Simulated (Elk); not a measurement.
Band table of La (fcc type)

```
cell (Å)
  0.0000 2.6526 2.6526
  2.6526 0.0000 2.6526
  2.6526 2.6526 0.0000
atom  nuclear charge  fractional position
  1  57.00  0.0000 0.0000 0.0000
```

The cell is a prototype at a set volume, not relaxed; it needn't be the stable phase.

All numbers are PBE results (scalar-relativistic) from Elk 11.2.3 (with local patches), with a Γ-centred 13×13×13 k mesh, Fermi–Dirac smearing of 0.082 eV, R·Kmax = 7.5, lmax = 8, sphere radii La 2.60 bohr, no spin polarisation. Methods: all-electron APW+lo with Dirac cores.

This run: fcc structure.

Spin–orbit coupling is left out of the bands (the Dirac cores keep it), which matters for the heavy atoms. Elk's basis wasn't converged run by run.

Path points, in fractions of the reciprocal vectors: Γ (0.000, 0.000, 0.000), X (0.500, 0.000, 0.500), U (0.625, 0.250, 0.625), K (0.375, 0.375, 0.750), L (0.500, 0.500, 0.500), W (0.500, 0.250, 0.750). The distance column jumps between branches of the path. Levels in eV from the Fermi level; bands 2 to 10, counted from the lowest band of the run. The gap is zero.

```
# k(1/Å) point b2 b3 b4 b5 b6 b7 b8 b9 b10
0.000 Γ -15.84 -15.84 -15.84 -3.21 1.30 1.48 1.48 1.48 1.77
0.169 - -15.92 -15.87 -15.87 -3.01 0.89 1.52 1.52 1.70 1.75
0.338 - -16.12 -15.93 -15.93 -2.45 0.34 1.49 1.62 1.62 1.90
0.508 - -16.39 -16.03 -16.03 -1.75 -0.22 1.15 1.72 1.72 1.98
0.677 - -16.67 -16.14 -16.14 -1.38 -0.70 1.16 1.80 1.80 2.01
0.846 - -16.91 -16.24 -16.24 -1.58 -1.07 1.58 1.84 1.84 1.93
1.015 - -17.06 -16.30 -16.30 -1.86 -1.30 1.83 1.87 1.87 1.88
1.184 X -17.11 -16.33 -16.33 -1.97 -1.38 1.85 1.85 1.86 1.87
1.324 - -17.09 -16.37 -16.31 -1.87 -1.26 1.84 1.84 1.86 1.87
1.463 - -17.02 -16.49 -16.28 -1.61 -0.89 1.73 1.77 1.84 1.85
1.603 U -16.91 -16.65 -16.22 -1.30 -0.32 1.47 1.68 1.81 1.82
2.328 K -16.91 -16.65 -16.22 -1.30 -0.32 1.47 1.68 1.81 1.82
2.485 - -16.79 -16.74 -16.15 -0.88 0.21 0.99 1.62 1.76 1.78
2.642 - -16.86 -16.56 -16.07 -0.46 0.25 0.53 1.69 1.74 1.74
2.799 - -16.81 -16.36 -15.99 -0.54 0.23 0.37 1.63 1.70 1.87
2.956 - -16.65 -16.19 -15.93 -1.16 0.13 0.83 1.63 1.64 1.92
3.113 - -16.40 -16.04 -15.89 -1.89 0.25 1.24 1.59 1.68 1.89
3.270 - -16.13 -15.93 -15.86 -2.56 0.55 1.47 1.53 1.73 1.81
3.427 - -15.92 -15.86 -15.84 -3.04 0.95 1.49 1.50 1.71 1.76
3.584 Γ -15.84 -15.84 -15.84 -3.21 1.30 1.48 1.48 1.48 1.77
3.755 - -15.94 -15.85 -15.85 -3.01 0.92 1.50 1.50 1.70 1.77
3.926 - -16.21 -15.88 -15.88 -2.47 0.56 1.54 1.54 1.65 1.79
4.097 - -16.57 -15.93 -15.93 -1.91 0.52 1.50 1.50 1.56 1.82
4.268 - -16.90 -15.97 -15.97 -1.68 1.04 1.41 1.41 1.46 1.81
4.439 - -17.13 -16.00 -16.00 -1.70 1.32 1.32 1.35 1.67 1.81
4.610 L -17.21 -16.01 -16.01 -1.73 1.28 1.28 1.32 1.80 1.80
4.750 - -17.19 -16.07 -16.03 -1.59 0.80 1.35 1.70 1.79 1.79
4.889 - -17.13 -16.21 -16.07 -1.21 0.28 1.52 1.60 1.75 1.83
5.029 - -17.03 -16.39 -16.13 -0.71 -0.18 1.24 1.63 1.74 1.85
5.168 - -16.91 -16.57 -16.22 -0.53 -0.19 0.83 1.52 1.83 1.87
5.308 - -16.80 -16.70 -16.31 -0.74 0.24 0.54 1.38 1.88 1.89
5.448 W -16.74 -16.74 -16.36 -0.81 0.43 0.43 1.30 1.90 1.90
5.596 - -16.89 -16.59 -16.35 -1.05 -0.30 1.16 1.46 1.89 1.89
5.744 - -17.01 -16.45 -16.34 -1.50 -0.88 1.64 1.69 1.88 1.88
5.892 - -17.09 -16.36 -16.33 -1.85 -1.25 1.83 1.83 1.87 1.87
6.040 X -17.11 -16.33 -16.33 -1.97 -1.38 1.85 1.85 1.86 1.87
```

Time and hardware: the Elk run behind this took 13 s of wall time on one thread of Arm Neoverse V2. The command was `OMP_NUM_THREADS=1 elk`. The host was shared with other jobs, which can slow a run.
